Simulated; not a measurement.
## Pr3F: from a guess to a relaxed structure

All numbers below come from DFT PBE, scalar-relativistic, plane waves, PAW, and for the lanthanide a 4f-in-core norm-conserving potential. Cutoff 660 eV, Gaussian smearing, Γ-centred meshes. Cell and atoms relax first on a coarse mesh and then on a finer one. In between, the cell is made exact in the group found at 0.06 Å. In metals the finer mesh still leaves noise of several meV/atom or more. The steps can't lower the symmetry of their start. No spin polarisation.

Recipe of this trial structure of Pr3F: random cell by space group and Wyckoff sites (Cmmm, No. 65). The dimensions are guesses.

```
Pr F
1.0
     3.60704   -3.84665    0.00000
     3.60704    3.84665    0.00000
     0.00000    0.00000    4.30160
Pr F
3 1
Cartesian
  1.8035 1.9233 2.1508
  1.8035 -1.9233 2.1508
  0.0000 0.0000 2.1508
  3.6070 0.0000 0.0000
```

Energies over the elements count from the elements' standard structures at the same level (F₂ as a molecule), with no fitted energy shifts.

Question: What does it relax into?

Answer: The symmetry goes from Cmmm (No. 65) to P4/mmm (No. 123). The volume per atom grows by 4.3 %, from 29.8 to 31.1 Å³. The shortest distance goes from 2.64 Å (Pr–Pr) to 3.03 Å (Pr–Pr). The energy falls by about 0.72 eV/atom (the start's value is from the coarse mesh). Conventional cell: a = 6.050 Å, c = 3.400 Å. Pr on a site of symmetry mmm has 2 Pr at 3.03 Å, 2 Pr at 3.40 Å, 4 F at 3.47 Å and 4 Pr at 4.28 Å; around Pr on a site of symmetry 4/mmm lie 4 Pr at 3.03 Å and 2 Pr at 3.40 Å; F is surrounded by 2 F at 3.40 Å and 8 Pr at 3.47 Å.

```
Pr F
1.0
     6.05040    0.00000    0.00000
     0.00000    6.05040    0.00000
     0.00000    0.00000    3.40030
Pr F
3 1
Direct
  0.00000 0.50000 0.50000
  0.50000 0.00000 0.50000
  0.00000 0.00000 0.50000
  0.50000 0.50000 0.00000
```

Question: How does it come out in energy, and is it a metal?

Answer: The energy over the elements is −0.22 eV/atom and the gap on the 8×8×14 mesh of the 4-atom cell is 0 eV (a metal).

The last run used Gaussian smearing of 0.10 eV. Symmetry constrained the relaxation, so the result can be a saddle point. Another cell of Pr3F relaxed alike, in P6_3/mmc, lies 0.47 eV/atom lower, so this cell isn't the stable form at this level.

The lanthanide is trivalent by construction, without f bands, f moments or other valences. The reference runs of the other elements, and any phases without the lanthanide, used 420 eV, which shifts energies against them by under 10 meV/atom. The lanthanide's reference is the lowest of its hcp, dhcp and fcc cells.

Wall-clock times, where recorded: PBE single point (4 atoms), 27 s; PBE cell relaxation (4 runs, 4 to 8 atoms), 76 s to 17 min each. They ran on one thread of Intel Xeon at 2.5 GHz (Skylake/Cascade Lake). Launch command: `dft run input.yaml --threads 1 --pin off --max-ram 2560MiB --backend cpu --events-out ev --progress --plain --runs-dir out`. Each time covers all that its run computed. The hosts were shared, so the times are rough. The program was a development build.
